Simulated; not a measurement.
**SrCoO$_{3}$, a known structure type with other elements, at an estimated volume**

```
CELL_PARAMETERS angstrom
0.00000 3.75343 3.75343
3.75343 0.00000 3.75343
3.75343 3.75343 0.00000
ATOMIC_POSITIONS crystal
Co 0.00000 0.00000 0.00000
Co 0.50000 0.50000 0.50000
O 0.75000 0.25000 0.25000
O 0.25000 0.75000 0.75000
O 0.25000 0.75000 0.25000
O 0.75000 0.25000 0.75000
O 0.25000 0.25000 0.75000
O 0.75000 0.75000 0.25000
Sr 0.25000 0.25000 0.25000
Sr 0.75000 0.75000 0.75000
```

The numbers come from plane-wave PAW DFT: PBE, collinear spin, 420 eV, 6×6×6 Γ-centred k points, fermi-dirac occupations (width 0.0512 eV). Nothing was relaxed.

Magnetic state (reached from a saved solution, and it need not be the lowest): Co1 down, Co2 down.

Q: How is the charge shared?

A: Bader charges in e: Sr +1.59, Co +1.58, O -1.05. In the mean Sr gives up most and O takes most.

Q: What do density and ELF say about some of the short contacts?

A: Co–O at 1.88 Å: least valence density 0.78 e/Å³ and ELF 0.20 there. Sr–O at 2.65 Å: least valence density 0.18 e/Å³ and ELF 0.07 there. Both are smooth PAW fields, read partly inside the augmentation spheres.

Q: What is the formation energy?

A: -1.67 eV an atom against the elements' usual phases (free molecules for gases, crystals otherwise, with no correction for O₂ or N₂), so it is bound against them; other compounds may still compete. Relaxing would lower it.

Q: Metal or insulator?

A: It is a metal, with about 7.4 states/eV a cell as the mean within 0.25 eV of the Fermi level, mostly Co d (60 %) and O p (36 %).

Q: Is the cell too large or too small?

A: The pressure is 10.3 GPa (compression positive), so with the atoms held at these fractions the cell would first expand.

Q: How large are the moments?

A: Co1 -1.79, Co2 -1.79 μB of spin moment in Bader basins; net size 4.76 μB a cell.

Origin: a known structure type with other elements, at an estimated volume, so it need not be a known compound. Caveats: semilocal functionals often miss the gap of such magnets; atoms or cell far from equilibrium.

Cost: the run behind this (10 atoms in its input) took 60 s on 2 threads of Arm Neoverse V1, with a peak memory of 0.69 GiB. Command: `dft run input.yaml --threads 2 --pin off --max-ram 5120MiB --backend cpu --events-out ev --progress --plain --runs-dir out`. The host was shared, so the time is rough. The program was a development build.
